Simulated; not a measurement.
# Phonons of ZnAg in the L10 ordering, part 2 of 3

Question: is the lattice of ZnAg in the L10 ordering stable, and if so, what are its coupling constant and resistivity?

DFT PBE, scalar-relativistic, plane waves, PAW.

So far. Step 2 (Relaxing cell and atoms): The largest force is now zero by symmetry and the largest stress component 0.014 GPa. Step 3 (Tight relaxation): The largest force is now zero by symmetry and the largest stress component 0.0050 GPa, small enough for phonons. The relaxed cell has a = 3.047, c = 3.486 Å (conventional setting).

The structure was built from a prototype and need not be the compound's stable phase.

### Step 4. Phonons by linear response: q 2×2×2, k 6×6×4

Before any scattering is computed, the phonons show whether the structure is a minimum.

input.yaml reads:

```yaml
crystal:
  lattice:
    - [3.0468086835, 0.0, 0.0]
    - [0.0, 3.0468086835, 0.0]
    - [0.0, 0.0, 3.4860420532]
  atoms:
    - { symbol: Ag, position: [0.0, 0.0, 0.0] }
    - { symbol: Zn, position: [0.5, 0.5, 0.5] }
kpoints:
  mp_grid: { grid: [6, 6, 4] }
hamiltonian:
  xc: pbe
scf:
  occupations: { method: methfessel_paxton, width: 0.2 }
output:
  eigenvalues: true
phonons:
  method: dfpt
  qmesh: [2, 2, 2]
  temperatures: { t_max: 1000, t_step: 50 }
  qpath:
    path:
      - [[0.0, 0.0, 0.0], [0.0, 0.5, 0.0], [0.5, 0.5, 0.0], [0.0, 0.0, 0.0], [0.0, 0.0, 0.5], [0.0, 0.5, 0.5], [0.5, 0.5, 0.5], [0.0, 0.0, 0.5]]
      - [[0.0, 0.5, 0.0], [0.0, 0.5, 0.5]]
      - [[0.5, 0.5, 0.0], [0.5, 0.5, 0.5]]
    npoints: 10
```

Run with:

```bash
$ dft run input.yaml --threads 4 --pin off --max-ram 8192MiB --backend cpu --events-out ev --progress --plain --runs-dir out
```

Numbers of over 12 decimals in the logs are rounded to 6 here.

The log of the run:

```text
[...]
Crystal: 2 atoms, lattice volume = 32.361 Å³
Basis set: ecut = 420 eV, 635 PW (Γ), exchange–correlation on 48×48×48 points (8 copies of the dense FFT grid, shifted against one another)
Bands: 20, of which v1, the nominal top of the filled ones, is band 16 counted from 1 (15 counted from 0)
Symmetry: 16 space group operations
k-points: 30 of 144
[...]
SCF iter   1: F=—  HF=-10909.638846 eV  |F-HF|=—  |Δ(HF+E_count)|=         —  Δρ=1.19e-3  dr2=2.50e-4  ethr=1.77e-3  ⟨swp⟩=4.9  Hψ=2408  notcnv=0
[...]
SCF iter   8: F=-10909.639654 eV  HF=-10909.639654 eV  |F-HF|=5.46e-12  |Δ(HF+E_count)|=  1.24e-10  S|Δr|=    0.00e0  Δρ=1.21e-7  dr2=1.17e-12  ethr=1.00e-12  ⟨swp⟩=4.5  Hψ=2971  notcnv=0
SCF 1 converged in 8 iterations: F = -10909.639654 eV  dr2 = 1.17e-12
[...]
phonons: the bands overlap, so this run is a metal and interpolates without the dipole-dipole term. If the crystal is really an insulator or semiconductor, its LO-TO splitting is missing
NSCF: frozen V_eff on 30 k-points
WARN: eigensolver did not converge in 2 slots of this pass, the one above among them; of largest residual over every band (k=12): 1 band(s) unlocked (lowest unlocked band 19, counted from 0; max residual 6.62e-3 eV among the unlocked bands, 6.62e-3 eV over every band); of lowest unlocked band (k=11): band 19
[...]
DFPT response loops at q = (0, 0, 0) (fractional): preconditioner auto → Kerker (q_TF=auto, 2.709 Å⁻¹) (partly filled bands, converged f_vac=0.000); β = 1.00, the filter's whole step (`scf.mixing.beta` (0.50) is not read by the response loops under this deck's `scf.mixing.preconditioner`; to damp them name `kerker` or `kerker_dos`, under which they read `scf.mixing.beta`, and type it under 1.00, their step now; both keys bind the ground state too); Broyden in place of MSR1
[...]
SCF converged after 8 iterations
Stability not checked: this state was not tested for a lower state beside it, because cold or Methfessel-Paxton smearing, or corrected tetrahedra, fill the levels in a way that the test cannot read (fill_not_monotonic; see scf.lower_state_search)
Free energy (F): -10909.639654 eV
[...]
Internal energy: -10909.638680 eV  (E = F + TS)
E sigma→0 (E₀):  -10909.639410 eV
Entropy (-TS):   -0.000974 eV (-0.487 meV/atom)
Fermi energy:    14.762352 eV
[...]
--- Band table (eV; the first three rows and the last of 30) ---
  k-point 0: bands = [... 12 lower, 10.1968, 10.1968, 10.3543, 17.3816, 21.1202, 21.1202, 22.3022, 26.3488]
  k-point 1: bands = [... 12 lower, 9.9339, 9.9339, 10.3190, 13.7398, 22.4109, 22.4109, 26.1031, 26.6627]
  k-point 2: bands = [... 12 lower, 9.6829, 9.6829, 10.2830, 11.0278, 25.1726, 25.1726, 25.8452, 26.4395]
  k-point 29: bands = [... 12 lower, 10.4027, 10.8313, 16.1927, 18.4962, 18.4962, 18.6784, 18.6784, 18.8698]
--- Phonons (Γ-DFPT): 4 representative perturbations + reference (Σ response iterations 14) ---
  ASR residual: 3.201e-5 → 0.000e0 eV/Å²; symmetrization residual: 7.093e-6 eV/Å²
  ASR residual per site (eV/Å²): 3.19e-5 3.20e-5
  Γ frequencies (cm⁻¹): 0.00 0.00 0.00 131.17 131.17 158.28
--- Phonons (arbitrary-q DFPT): 6 irreducible q on the 2×2×2 mesh ---
  q = [0.0000, 0.0000, 0.0000] (star 1, of the zone-centre solve; hermiticity 3.78e-6, symmetrization 7.65e-12): 0.00 0.00 0.00 131.17 131.17 158.28
  q = [0.0000, 0.0000, -0.5000] (star 1, 4 solved perturbations in 156 linear systems a pass and spin channel, the states on 48 of 144 k-point pairs; hermiticity 2.91e-8, symmetrization 1.45e-8): 80.23 80.23 105.80 105.80 111.47 150.48
  q = [0.0000, -0.5000, 0.0000] (star 2, 6 solved perturbations on 48 of 144 k-point pairs; hermiticity 1.56e-13, symmetrization 3.93e-14): 75.65 87.04 106.97 121.99 125.04 137.67
[...]
sum rule: each row above includes the acoustic sum rule's correction from the zone centre's row sums; it moved no ω² by more than (0.36 cm⁻¹)²
  mesh force constants: q→R imaginary residual 3.12e-17; ASR residual 3.201e-5 → 0.000e0 eV/Å²; symmetrization residual 2.220e-15 eV/Å²
  interpolated dispersion: 93 rows × 6 modes
  density of states and harmonic sums: on the 20×20×18 q-mesh, interpolated from the force constants of a 2×2×2 supercell (no non-analytic term)
  largest difference from the sums on the solved wave vectors: F 1.56e-1 eV, S 2.06e-4 and C_V 5.01e-5 eV/K
  zero-point energy: 0.039077 eV/cell   skipped modes (ω ≤ 0): 39, of them read as no rigid motion or as one in doubt: 36 (4.583e-2 modes/cell left out, lowest -39.57 cm⁻¹)   left out of the sums: 7.71e-3 of the cell's modes: C_V's classical limit lies that fraction below 3 k_B per atom; for a crystal, a wire or a layer, F and S can be off by more, and a phonons.interpolated_qmesh denser along its periods is the remedy for the sampling
```

Elapsed: 25 s, on 4 threads of Arm Neoverse V1, shared host; peak memory 0.47 GiB.

In the SCF lines HF is the Harris–Foulkes energy and dr2 the Hartree energy of the density residual, in eV; the loop may stop once dr2 is under the threshold and the program's other checks hold. Hψ counts applications of the Hamiltonian.

Numbers from this step:

```yaml
share_of_imaginary_modes_in_the_plain_interpolation_between_solved_wavevectors: 0.008
highest_frequency_solved_or_plainly_interpolated: 173.9 cm⁻¹
```

Solved on the 2×2×2 mesh alone; all other wavevectors are interpolated. Phonon branches along the path, in cm⁻¹:

```csv
point,branch 1,branch 2,branch 3,branch 4,branch 5,branch 6
Γ,0,0,0,131,131,158
halfway,47,52,82,122,138,145
X,76,87,107,122,125,138
halfway,73,80,93,125,144,145
M,60,60,98,128,155,155
halfway,52,71,101,118,138,146
Γ,0,0,0,131,131,158
halfway,49,49,74,123,123,157
Z,80,80,106,106,112,150
halfway,48,71,85,109,151,161
R,-40,53,89,112,168,174
halfway,44,81,104,119,153,161
A,93,118,118,125,125,135
halfway,42,67,106,119,150,159
Z,80,80,106,106,112,150
jump to X,76,87,107,122,125,138
halfway,45,79,83,110,156,160
R,-40,53,89,112,168,174
jump to M,60,60,98,128,155,155
halfway,84,84,96,132,146,146
A,93,118,118,125,125,135
```

The phonon branches as a text plot (rows in cm⁻¹):

```
    169 |                             *****               **
    161 |*                  ****    ***   **     ***     **
    152 | **      ******* **    **** *     **   ******* *   **
    143 |   *** **     * **         *       *  **   *  *      **
    134 |***   **       *  ****              ***             ****
    125 | ** ************ **   *   *        ******   *      *   *
    116 |   **           *      *      ********** ***      *    *
    107 |    ***                 ******    *   * **  ******
     98 |   *     ***** *                 * *      *        ****
     89 |      ***     * *      *  *  ****   ****   **  * **    *
     80 |    **        **         ****     *         *****    *
     72 |  * ******   *   *      *  **    * *    *  *    *   *
     63 |   *      *****       *    * *  *      * ***   * * *
     54 | * *           ** *    *      **                  *
     45 |  *             **          *     *     ***
     36 |  *              *   **
     27 | *                **             *              *
     18 |*                  ***
      9 |*                  **
      0 |
     -8 |                             *
    -17 |                                                 *
    -26 |
    -35 |                              ***                 *
         Γ    X     M        Γ    Z     R     A      Z|X  R|M   A
```

Lowest modes at the softest wavevector of the mesh. Modes at q = (0.000, 0.500, 0.500), with each element's share of the kinetic energy (negative means imaginary):

```csv
mode,frequency (cm⁻¹),Ag %,Zn %
1,-39.6,64,36
2,53.0,49,51
3,89.2,100,0
4,111.9,0,100
5,167.7,36,64
6,173.9,51,49
```

Displacements in mode 1 (-39.6 cm⁻¹), the largest set to 1, in the home cell:
```
Ag1 0.00 0.00 1.00
Zn2 0.00 0.97 0.00
```

Displacements in mode 3 (89.2 cm⁻¹), the largest set to 1, in the home cell:
```
Ag1 1.00 0.00 0.00
Zn2 0.00 0.00 0.00
```

Among the solved wavevectors the lowest mode, translations apart, is -39.6 cm⁻¹, imaginary.

### Step 5. Phonons by linear response: q 2×2×2, k 8×8×6

An imaginary mode on so few k-points may come from the sampling, so the phonons are repeated with another k mesh.

Edit input.yaml of step 4 so:

```diff
@@ -9,3 +9,3 @@
 kpoints:
-  mp_grid: { grid: [6, 6, 4] }
+  mp_grid: { grid: [8, 8, 6] }
 hamiltonian:
```

The mesh is denser.

The log of the run:

```text
[...]
Crystal: 2 atoms, lattice volume = 32.361 Å³
Basis set: ecut = 420 eV, 635 PW (Γ), exchange–correlation on 48×48×48 points (8 copies of the dense FFT grid, shifted against one another)
Bands: 20, of which v1, the nominal top of the filled ones, is band 16 counted from 1 (15 counted from 0)
Symmetry: 16 space group operations
k-points: 60 of 384
[...]
SCF iter   1: F=—  HF=-10909.678177 eV  |F-HF|=—  |Δ(HF+E_count)|=         —  Δρ=1.49e-3  dr2=2.29e-4  ethr=1.77e-3  ⟨swp⟩=4.9  Hψ=4847  notcnv=0
[...]
SCF iter  10: F=-10909.679008 eV  HF=-10909.679008 eV  |F-HF|=0.00e0  |Δ(HF+E_count)|=  5.46e-12  S|Δr|=    0.00e0  Δρ=8.49e-9  dr2=9.69e-15  ethr=1.00e-12  ⟨swp⟩=5.6  Hψ=4795  notcnv=0
SCF 1 converged in 10 iterations: F = -10909.679008 eV  dr2 = 9.69e-15
[...]
SCF converged after 10 iterations
[...]
Free energy (F): -10909.679008 eV
[...]
Internal energy: -10909.678195 eV  (E = F + TS)
E sigma→0 (E₀):  -10909.678804 eV
Entropy (-TS):   -0.000813 eV (-0.407 meV/atom)
Fermi energy:    14.506555 eV
[...]
--- Band table (eV; the first three rows and the last of 60) ---
  k-point 0: bands = [... 12 lower, 10.2017, 10.2017, 10.3566, 17.3803, 21.1198, 21.1198, 22.3027, 26.3521]
  k-point 1: bands = [... 12 lower, 10.0686, 10.0686, 10.3391, 15.2346, 21.7115, 21.7115, 25.0570, 26.2315]
  k-point 2: bands = [... 12 lower, 9.8126, 9.8126, 10.3036, 12.4042, 23.3237, 23.3237, 25.9775, 26.7849]
  k-point 59: bands = [... 12 lower, 10.4124, 10.8380, 16.1914, 18.4934, 18.4934, 18.6830, 18.6830, 18.8763]
[...]
ASR residual: 5.833e-6 → 0.000e0 eV/Å²; symmetrization residual: 5.455e-6 eV/Å²
  ASR residual per site (eV/Å²): 5.83e-6 4.91e-6
  Γ frequencies (cm⁻¹): 0.00 0.00 0.00 135.02 135.02 158.26
--- Phonons (arbitrary-q DFPT): 6 irreducible q on the 2×2×2 mesh ---
[...]
interpolated dispersion: 93 rows × 6 modes
[...]
```

Run time: 48 s. Hardware: 4 threads; peak memory 0.55 GiB.

This step gave:

| Quantity | Value |
| --- | --- |
| share of imaginary modes in the plain interpolation between solved wavevectors | 0.0106 |
| highest frequency, solved or plainly interpolated | 176.0 cm⁻¹ |

Solved on the 2×2×2 mesh alone; all other wavevectors are interpolated. The phonon branches at the labelled points (cm⁻¹):

```csv
point,branch 1,branch 2,branch 3,branch 4,branch 5,branch 6
Γ,0,0,0,135,135,158
halfway,49,50,84,126,142,145
X,80,85,109,121,129,140
halfway,71,80,89,124,156,156
M,61,61,92,128,170,170
halfway,48,68,103,126,137,155
Γ,0,0,0,135,135,158
halfway,48,48,66,125,125,151
Z,81,81,105,106,106,135
halfway,43,66,85,110,152,158
R,-40,55,88,114,170,176
halfway,30,76,102,118,152,160
A,78,115,115,122,122,126
halfway,31,61,105,119,150,156
Z,81,81,105,106,106,135
jump to X,80,85,109,121,129,140
halfway,44,80,84,112,158,162
R,-40,55,88,114,170,176
jump to M,61,61,92,128,170,170
halfway,79,79,85,127,155,155
A,78,115,115,122,122,126
```

The phonon branches as a text plot (rows in cm⁻¹):

```
    172 |          ****               ****                ***
    163 |         *   ***            **  ***             **  *
    154 |***     *     * * *****    **     *    *****   *     *
    145 |   *****        **     *   *       *   ** **  *       *
    136 |****  *        *  ****  ***        *  *     **
    127 |  **** ********  **   *   *         ***            *****
    118 |    * *         *      *      ************* *     *
    109 |     **                 ******     ** **** *******     *
    100 |   *            *       *        **       *
     91 |       ******* *             ****  *       **  * **** *
     82 |     **       ** *     * ****        * *    *****    ***
     73 |  * *  ***   *          * **     ** * * *     * *
     64 |   *     *****              *            ***     * **
     55 | * *          *** *   **   * ****  *       *   *  *
     46 |                 *          *          *
     37 |  *             **    *                 * *
     28 | *                ** *            *      *      *
     19 |*                 *  *
     10 |*                  **
      1 |
     -8 |                                 *
    -17 |                             *                   *
    -26 |
    -35 |                              ***                 *
         Γ    X     M        Γ    Z     R     A      Z|X  R|M   A
```

Lowest modes at the softest wavevector of the mesh. Modes at q = (0.500, 0.000, 0.500), with each element's share of the kinetic energy (negative means imaginary):

```csv
mode,frequency (cm⁻¹),Ag %,Zn %
1,-39.5,63,37
2,54.8,51,49
3,88.5,100,0
4,113.8,0,100
5,169.9,37,63
6,176.0,49,51
```

Displacements in mode 1 (-39.5 cm⁻¹), the largest set to 1, in the home cell:
```
Ag1 0.00 0.00 1.00
Zn2 0.98 0.00 0.00
```

Displacements in mode 3 (88.5 cm⁻¹), the largest set to 1, in the home cell:
```
Ag1 0.00 1.00 0.00
Zn2 0.00 0.00 0.00
```

Phonopy on the run's constants, 19x19x17 mesh, Gaussian sigma 2.0 cm⁻¹. Modes against wavenumber; read off at these points; values in 1/cm⁻¹/cell:

```
wavenumber (cm⁻¹)       Ag       Zn
            -40.0   2.3e-4   1.4e-4
            -30.0  0.00132   7.5e-4
            -20.0  0.00140   8.1e-4
            -10.0   8.9e-4   5.0e-4
              0.0   4.9e-4   2.8e-4
             10.0  0.00220  0.00134
             20.0  0.00705  0.00419
             30.0   0.0114  0.00659
             40.0   0.0122  0.00668
             50.0   0.0153  0.00763
             60.0   0.0271   0.0143
             70.0   0.0300   0.0147
             76.5   0.0352   0.0168
             80.0   0.0309   0.0126
             90.0   0.0487   0.0107
            100.0   0.0215  0.00520
            110.0  0.00546   0.0122
            120.0  0.00746   0.0458
            126.2   0.0101   0.0514
            130.0   0.0115   0.0413
            140.0   0.0114   0.0241
            150.0   0.0245   0.0428
            154.8   0.0357   0.0570
            160.0   0.0237   0.0342
            170.0  0.00616  0.00760
            180.0   4.1e-5   4.4e-5
            190.0        0        0
```

No LO-TO term; unit eigenvectors of the mass-weighted matrix. Modes at Γ, with each element's share of the kinetic energy:

```
mode  frequency (cm⁻¹)  symmetry  Ag %  Zn %
   1               0.0   unnamed    62    38
   2               0.0   unnamed    62    38
   3               0.0   unnamed    62    38
   4             135.0        Eu    38    62
   5             135.0        Eu    38    62
   6             158.3       A2u    38    62
```

Displacements in mode 5 (135.0 cm⁻¹), the largest set to 1:
```
Ag1 -0.61  0.00  0.00
Zn2  1.00  0.00  0.00
```

Displacements in mode 6 (158.3 cm⁻¹), the largest set to 1:
```
Ag1  0.00  0.00 -0.61
Zn2  0.00  0.00  1.00
```

Among the solved wavevectors the lowest mode, translations apart, is -39.5 cm⁻¹, imaginary.

[end of part 2 of 3]

[Logs are printed without paths, hosts, clocks, repeated set-up lines and the standing remarks that a program may print on its own settings, such as how far it seeks lower states.]

[Hosts, paths, dates, database ids (printed as entryN), source tags and the programs' standing remarks are cut or masked in the printed files.]
